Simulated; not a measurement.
**What DFT gives for Tl3SbS3**

```yaml
crystal:
  lattice:
    - [4.85132, 2.80091, 2.32458]
    - [-4.85132, 2.80091, 2.32458]
    - [0.00000, -5.60182, 2.32457]
  atoms:
    - { symbol: Tl, position: [0.20520, 0.20520, 0.58960] }
    - { symbol: Tl, position: [0.58960, 0.20520, 0.20520] }
    - { symbol: Tl, position: [0.20520, 0.58960, 0.20520] }
    - { symbol: S, position: [0.65320, 0.65320, 0.03760] }
    - { symbol: S, position: [0.03760, 0.65320, 0.65320] }
    - { symbol: S, position: [0.65320, 0.03760, 0.65320] }
    - { symbol: Sb, position: [0.74500, 0.74500, 0.74500] }
```

Single point with PBE, no spin polarisation. Cutoff 420 eV, PAW datasets, 5×5×5 Γ-centred k mesh, gaussian filling (width 0.128 eV).

Task: Is there a gap?

Result: Counting bands on this mesh leaves a gap of 0.11 eV, but it is narrow, so a finer mesh and a narrower smearing would have to settle it.

Task: Is the cell too large or too small?

Result: The pressure is 9.6 GPa (compression positive), so with the atoms held at these fractions the cell would first expand; the forces are large, so a full relaxation may end otherwise. The principal stresses 2.0, 13.4, 13.4 GPa differ, so its shape would change too.

Task: Is it stable against the elements?

Result: 0.09 eV an atom against the elements' usual phases (free molecules for gases, crystals otherwise, with no correction for O₂ or N₂), so at this geometry it isn't bound against them. Relaxing would lower it.

Task: Give the Bader charges.

Result: Bader charges in e: Tl +0.44, Sb +1.18, S -0.83. In the mean Sb gives up most and S takes most.

Origin: a known structure type with other elements, at an estimated volume, so it need not be a known compound. Caveats: atoms or cell far from equilibrium; the gap is not wide against the smearing.

The run behind this (7 atoms in its input) took 1.7 min of wall time on one thread (processor not recorded). The program was a development build.
